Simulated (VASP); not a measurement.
## PbS (strained rocksalt): one PBE single-point calculation in two programs

```cif
data_structure
_symmetry_space_group_name_H-M 'P 1'
_symmetry_Int_Tables_number 1
_cell_length_a 4.2703
_cell_length_b 4.2703
_cell_length_c 4.2703
_cell_angle_alpha 57.346
_cell_angle_beta 57.346
_cell_angle_gamma 57.346
_cell_volume 51.70
loop_
_atom_site_label
_atom_site_type_symbol
_atom_site_fract_x
_atom_site_fract_y
_atom_site_fract_z
_atom_site_occupancy
Pb1 Pb 0.00000 0.00000 0.00000 1
S1 S 0.50000 0.50000 0.50000 1
```

Each program uses its own PAW datasets. VASP's cell holds 20 valence electrons and the unnamed code's 20. The unnamed code's stress includes a Pulay correction; VASP's doesn't.

Cutoffs: 520 eV in VASP, 420 eV in the unnamed code. k meshes: 8×8×8 and 8×8×8.

```tsv
	VASP	unnamed code
gap between bands v and c	-0.07 eV (bands overlap: a metal)	-0.07 eV (bands overlap: a metal)
least direct gap	0.25 eV	0.24 eV
pressure	2.6 GPa	2.7 GPa
```

Band v is the last that the valence electrons fill when counted band by band, and c is the next. Levels in eV from the top of v, the unnamed code:

| point | v−1 | v | c | c+1 |
| --- | --- | --- | --- | --- |
| Γ | -2.29 | -2.29 | 5.01 | 5.01 |
| X | -3.92 | -3.54 | 3.60 | 5.03 |
| K | -3.06 | -2.75 | 3.15 | 3.96 |
| L | -1.90 | 0.00 | 0.43 | 2.06 |
| W | -4.71 | -1.29 | 1.91 | 4.25 |

VASP:

```json
{"point": "Γ", "v−1": "-2.29", "v": "-2.29", "c": "5.01", "c+1": "5.01"}
{"point": "X", "v−1": "-3.91", "v": "-3.53", "c": "3.61", "c+1": "5.04"}
{"point": "K", "v−1": "-3.05", "v": "-2.75", "c": "3.16", "c+1": "3.97"}
{"point": "L", "v−1": "-1.90", "v": "0.00", "c": "0.43", "c+1": "2.07"}
{"point": "W", "v−1": "-4.70", "v": "-1.29", "c": "1.91", "c+1": "4.26"}
```

Timing: the PBE single point behind this (2 atoms in its input) took 34 s on one MPI rank of Intel Xeon Platinum 8488C. Command: `mpirun -np 1 vasp_std`. The host was shared with other jobs.
